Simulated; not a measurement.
**Energy ranking of Ge5Br structures**

All numbers below come from an electronic-structure code, DFT PBE, scalar-relativistic, plane waves, PAW. All cells share a 420 eV cutoff and Γ-centred k meshes spaced at most about 0.3 Å⁻¹ (about 0.25 or finer for metals, 2π included). No spin polarisation.

Formation energies are uncorrected and refer to the elements' standard structures at the same level. The references include crystalline Br.

Temperature and zero-point effects are left out. Larger cells and other orderings weren't all tried, so the list isn't exhaustive. No dispersion correction is applied, so the spacing and binding between layers, chains or molecules are poorly described (P6/mmm, Cmmm), and this can change margins and order among such cells. The reference form of Br is held partly by dispersion forces, which this level lacks.

Invented guesses were relaxed alike, and ends that match in structure were merged. ΔE counts from the first row. Coordination counts Ge atoms around Br (those within 1.25 times the shortest such distance or 1.15 times the sum of covalent radii; a plus sign parts nearer from farther groups; the shortest distance is added where it is long for a bond). The ends were matched against large subsets of the Crystallography Open Database and the Materials Project, so a missing match doesn't prove that a structure is unreported.

```csv
#,reached from,type and space group,atoms,Å³/atom,coordination,ΔE (meV/atom),gap on mesh (eV),in databases
1,Mg5Cd type (P-6m2),P-6m2 (No. 187),6,25.0,Br 8 from 3.3 Å,0,0.00,no match
2,BaSn5 type (P6/mmm),P6/mmm (No. 191),6,23.4,Br 12+2 from 3.6 Å,64,0.00,no match
3,La5Mg type (P-62m),P-62m (No. 189),6,21.7,Br 6+12 from 3.2 Å,92,0.00,no match
4,HfPd5 type (Cmmm),Cmmm (No. 65),6,22.3,Br 4+8 from 2.9 Å,105,0.00,no match
5,random cell,P-6m2 (No. 187),6,29.7,Br 12 from 3.5 Å,127,0.00,no match
6,random cell,F-43m (No. 216),6,21.4,Br 16 from 3.3 Å,193,0.00,no match
```

The lowest: Space group P-6m2 (No. 187), hexagonal, a = 4.188 Å, c = 9.876 Å. Ge on a site of symmetry 3m is surrounded by 4 Ge at 2.71–2.73 Å and 3 Br at 3.29 Å; Ge on a second site of symmetry 3m has 7 Ge at 2.73–2.91 Å and 1 Br at 3.48 Å; Ge on a site of symmetry -6m2 has 8 Ge at 2.71–2.82 Å; around Br lie 8 Ge at 3.29–3.48 Å and 6 Br at 4.19 Å. Its energy over the elements is +0.19 eV/atom. A positive value: parting into the elements would lower its energy. An observed structure of this formula, if there is one, may be missing.

```cif
data_structure
_symmetry_space_group_name_H-M 'P 1'
_symmetry_Int_Tables_number 1
_cell_length_a 4.1878
_cell_length_b 4.1878
_cell_length_c 9.8760
_cell_angle_alpha 90.000
_cell_angle_beta 90.000
_cell_angle_gamma 120.000
_cell_volume 150.00
loop_
_atom_site_label
_atom_site_type_symbol
_atom_site_fract_x
_atom_site_fract_y
_atom_site_fract_z
_atom_site_occupancy
Ge1 Ge 0.66667 0.33333 0.77482 1
Ge2 Ge 0.00000 0.00000 0.64753 1
Ge3 Ge 0.66667 0.33333 0.50000 1
Ge4 Ge 0.00000 0.00000 0.35247 1
Ge5 Ge 0.66667 0.33333 0.22518 1
Br1 Br 0.00000 0.00000 0.00000 1
```

The second: Space group P6/mmm (No. 191), hexagonal, a = 4.543 Å, c = 7.859 Å. Ge on a site of symmetry 3m is surrounded by 3 Ge at 2.62 Å, 4 Ge at 2.99–3.02 Å and 3 Br at 3.58 Å; Ge on a site of symmetry 6/mmm is surrounded by 12 Ge at 3.02 Å and 2 Br at 3.93 Å; Br has 12 Ge at 3.58 Å and 2 Ge at 3.93 Å (long contacts). Counting Ge atoms around Br, the first has Br 8 from 3.3 Å and the second has Br 12+2 from 3.6 Å. The second holds Ge–Ge nets (shortest 2.62 Å); in the first the shortest Ge–Ge distance is 2.71 Å, near bonding range too. Cells relaxed within their symmetry can be saddle points. Some candidate types were left out of the draw beforehand, so a known form may be missing.
